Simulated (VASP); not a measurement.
# Fe in VASP: further runs, part 4 of 4

VASP 6.6.1. The steps go on from the part before.

### Step 5. Work function, r2SCAN, collinear spin, ferromagnetic start

Input file INCAR:

```
PREC = Accurate
ENCUT = 520
EDIFF = 1E-6
ISMEAR = 0
SIGMA = 0.1
LREAL = False
LASPH = True
NELM = 150
ALGO = Normal
ISIF = 2
LWAVE = False
LCHARG = True
ISPIN = 2
MAGMOM = 3 3 3 3 3 3 3
LORBIT = 11
LMAXMIX = 4
METAGGA = R2SCAN
LMIXTAU = True
LELF = True
LVHAR = True
LVACPOTAV = True
```

Input file KPOINTS:

```
regular mesh
0
Gamma
  12 12 1
```

Input file POSCAR:

```
Fe
1.0
    2.8670000000      0.0000000000      0.0000000000
    1.4335000000      2.0272751417      0.0000000000
    0.0000000000      0.0000000000     26.1636508500
Fe
7
Direct
    0.0000000000      0.0000000000      0.2675467594
    0.5000000000      0.0000000000      0.3450311730
    0.0000000000      0.0000000000      0.4225155865
    0.5000000000      0.0000000000      0.5000000000
    0.0000000000      0.0000000000      0.5774844135
    0.5000000000      0.0000000000      0.6549688270
    0.0000000000      0.0000000000      0.7324532406
```

Potentials or basis: VASP PAW PBE potentials, release 64 (Fe).

The run is started by

```console
cat potpaw_PBE.64/Fe/POTCAR > POTCAR
mpirun -np 1 vasp_std > vasp.out
```

OUTCAR:

```text
PREC = Accurate
   ENCUT = 520
   EDIFF = 1E-6
   ISMEAR = 0
   LREAL = False
   LASPH = True
   NELM = 150
   ISIF = 2
   ISPIN = 2
   LORBIT = 11
   METAGGA = R2SCAN

 ion  position               nearest neighbor table
   1  0.000  0.000  0.268-   2 2.48   2 2.48   2 2.87   2 2.87
   2  0.500  0.000  0.345-   3 2.48   3 2.48   1 2.48   1 2.48   3 2.87   3 2.87   1 2.87   1 2.87

   3  0.000  0.000  0.423-   2 2.48   2 2.48   4 2.48   4 2.48   2 2.87   2 2.87   4 2.87   4 2.87

   4  0.500  0.000  0.500-   3 2.48   5 2.48   3 2.48   5 2.48   3 2.87   5 2.87   3 2.87   5 2.87

   5  0.000  0.000  0.577-   6 2.48   6 2.48   4 2.48   4 2.48   6 2.87   6 2.87   4 2.87   4 2.87

   6  0.500  0.000  0.655-   5 2.48   5 2.48   7 2.48   7 2.48   5 2.87   5 2.87   7 2.87   7 2.87

   7  0.000  0.000  0.732-   6 2.48   6 2.48   6 2.87   6 2.87

  LATTYP: Found a base centered orthorhombic cell.
 ALAT       =     2.8670000000
 B/A-ratio  =     1.4142135624
 C/A-ratio  =     9.1257938089

  Lattice vectors:

 A1 = (   1.4335000000,  -2.0272751417,   0.0000000000)
 A2 = (   1.4335000000,   2.0272751417,   0.0000000000)
 A3 = (   0.0000000000,   0.0000000000,  26.1636508500)

Analysis of symmetry for initial positions (statically):
=====================================================================
 Subroutine PRICEL returns:
 Original cell was already a primitive cell.

 Routine SETGRP: Setting up the symmetry group for a
 base centered orthorhombic supercell.

 Subroutine GETGRP returns: Found  8 space group operations
 (whereof  8 operations were pure point group operations)
 out of a pool of  8 trial point group operations.

The static configuration has the point symmetry D_2h.

Analysis of symmetry for dynamics (positions and initial velocities):
=====================================================================
 Subroutine PRICEL returns:
 Original cell was already a primitive cell.
[... 195 lines left out ...]
      3      -6.2274      1.00000
      4      -5.3570      1.00000
      5      -4.7383      1.00000
      6      -4.5260      1.00000
[... 1021 lines left out ...]
     39       2.9956      0.00000
     40       3.6898      0.00000

 [... further k-points ...]

 spin component 2

 k-point     1 :       0.0000    0.0000    0.0000
  band No.  band energies     occupation
      1      -8.0302      1.00000
      2      -7.5222      1.00000
      3      -6.6682      1.00000
      4      -5.5572      1.00000
      5      -4.3544      1.00000
      6      -3.3407      1.00000
[... 1021 lines left out ...]
     39       5.2219      0.00000
     40       5.4309      0.00000

 [... further k-points ...]

 [bands above 40 left out]

------------------------ aborting loop because EDIFF is reached ----------------------------------------

  FORCE on cell =-STRESS in cart. coord.  units (eV):
  Direction    XX          YY          ZZ          XY          YZ          ZX
  --------------------------------------------------------------------------------------
  -------------------------------------------------------------------------------------
  Total       -1.5713158     -1.2371893     -1.1639653      0.0000000      0.0000000      0.0000000
  in kB      -16.5552340    -13.0349092    -12.2634284      0.0000000      0.0000000      0.0000000
  external PRESSURE =     -13.9511905 kB  Pullay stress =       0.0000000 kB

 VOLUME and BASIS-vectors are now :
 -----------------------------------------------------------------------------
  energy-cutoff  :      520.00
  volume of cell :      152.07
      direct lattice vectors                 reciprocal lattice vectors
     2.867000000  0.000000000  0.000000000     0.348796652 -0.246636478  0.000000000
     1.433500000  2.027275142  0.000000000     0.000000000  0.493272955  0.000000000
     0.000000000  0.000000000 26.163650850     0.000000000  0.000000000  0.038220966

 POSITION                                       TOTAL-FORCE (eV/Angst)
 -----------------------------------------------------------------------------------
      0.00000      0.00000      7.00000         0.000000      0.000000      0.199040
      1.43350      0.00000      9.02728        -0.000000      0.000000     -0.154455
      0.00000      0.00000     11.05455         0.000000      0.000000      0.000362
      1.43350      0.00000     13.08183        -0.000000      0.000000      0.000000
      0.00000      0.00000     15.10910        -0.000000      0.000000     -0.000362
      1.43350      0.00000     17.13638         0.000000      0.000000      0.154455
      0.00000      0.00000     19.16365        -0.000000      0.000000     -0.199040
 -----------------------------------------------------------------------------------
    total drift:                                0.000000     -0.000000     -0.000000

  FREE ENERGIE OF THE ION-ELECTRON SYSTEM (eV)
  ---------------------------------------------------
  free  energy   TOTEN  =       -98.7010782882 eV

  energy  without entropy=      -98.6677179253  energy(sigma->0) =      -98.68439811

 total charge

# of ion       s       p       d       tot
------------------------------------------
    1        0.475   0.410   6.143   7.028
    2        0.478   0.541   6.180   7.198
    3        0.479   0.548   6.170   7.197
    4        0.479   0.549   6.170   7.198
    5        0.479   0.548   6.170   7.197
    6        0.478   0.541   6.180   7.198
    7        0.475   0.410   6.143   7.028
--------------------------------------------------
tot          3.342   3.548  43.154  50.044

 magnetization (x)

# of ion       s       p       d       tot
------------------------------------------
    1        0.001  -0.062   2.973   2.912
    2       -0.011  -0.107   2.859   2.741
    3       -0.011  -0.111   2.859   2.737
    4       -0.011  -0.114   2.848   2.722
    5       -0.011  -0.111   2.859   2.737
    6       -0.011  -0.107   2.859   2.741
    7        0.001  -0.062   2.973   2.912
--------------------------------------------------
tot         -0.054  -0.674  20.229  19.502
```

OSZICAR:

```text
N       E                     dE             d eps       ncg     rms          rms(c)
DAV:   1     0.442199217659E+03    0.44220E+03   -0.24386E+04  7576   0.144E+03
DAV:   2    -0.658538023952E+02   -0.50805E+03   -0.47639E+03  7576   0.336E+02
DAV:   3    -0.105664307095E+03   -0.39811E+02   -0.35185E+02  8044   0.131E+02
DAV:   4    -0.107378713701E+03   -0.17144E+01   -0.16666E+01  8284   0.293E+01
[... 49 lines left out ...]
DAV:  54    -0.987010510589E+02   -0.70007E-05   -0.49431E-07  5412   0.485E-03    0.955E-04
DAV:  55    -0.987010668768E+02   -0.15818E-04   -0.17251E-06  6056   0.780E-03    0.939E-04
DAV:  56    -0.987010796708E+02   -0.12794E-04   -0.47195E-06  7024   0.127E-02    0.741E-04
DAV:  57    -0.987010774613E+02    0.22095E-05   -0.80546E-07  5528   0.596E-03    0.548E-04
DAV:  58    -0.987010782882E+02   -0.82687E-06   -0.15723E-07  4976   0.263E-03
   1 F= -.98701078E+02 E0= -.98684398E+02  d E =-.333604E-01  mag=    19.1044
```

stdout:

```text
POSCAR found type information on POSCAR Fe
 POSCAR found :  1 types and       7 ions
 scaLAPACK will be used
 -----------------------------------------------------------------------------
|                                                                             |
|                                                                             |
|     You enforced a specific xc type in the INCAR file but a different       |
|     I HOPE YOU KNOW WHAT YOU ARE DOING!                                     |
|                                                                             |
 -----------------------------------------------------------------------------

 LDA part: xc-table for (None), standard interpolation
 POSCAR, INCAR and KPOINTS ok, starting setup
 FFT: planning ... GRIDC
 FFT: planning ... GRID_SOFT
 FFT: planning ... GRID
 WAVECAR not read
 entering main loop
```

Wall time 50 min (1 thread of Intel Xeon 6975P-C (Granite Rapids), shared host); peak memory 0.64 GiB.

Results:

- Free energy: -98.7011 eV
- Largest force: 0.199 eV/Å
- Band gap on the k mesh: none (metal or under the smearing width)
- Net moment: 19.10 μB per cell
- Site moments: Fe +2.91, +2.74, +2.72 μB
- Valence electrons inside the program's atomic spheres: Fe 7.03, 7.20

Forces on the atoms (eV/Å):
```
Fe   0.000  0.000  0.199
Fe   0.000  0.000 -0.154
Fe   0.000  0.000  0.000
Fe   0.000  0.000  0.000
Fe   0.000  0.000  0.000
Fe   0.000  0.000  0.154
Fe   0.000  0.000 -0.199
```

Caveat: the PAW data sets were made with another functional, which shifts forces and pressure a little.

### Step 6. Overview

```csv
level,potentials or basis,further INCAR settings,gap on the mesh (eV),moment (μB),largest force (eV/Å)
PBE,"VASP PAW PBE potentials, release 64 (Fe)",ALGO = Fast; EDIFF = 1e-06,none,16.87,0.25
LDA,"VASP PAW LDA potentials, release 64 (Fe)",ALGO = Fast; EDIFF = 1e-06,none,16.15,0.93
PBEsol,"VASP PAW PBE potentials, release 64 (Fe)",ALGO = Fast; EDIFF = 1e-06,none,16.87,0.57
r2SCAN,"VASP PAW PBE potentials, release 64 (Fe)",ALGO = Normal; EDIFF = 1e-06,none,19.10,0.20
```

Alike in all rows: task work function; spin collinear, ferromagnetic start; cell as given; k mesh 12 × 12 × 1; cutoff (eV) 520; smearing gaussian 0.1 eV.

Caveats: the PAW data sets were made with another functional, which shifts forces and pressure a little (some runs).

Absolute energies hang on the potentials; compare differences alone.
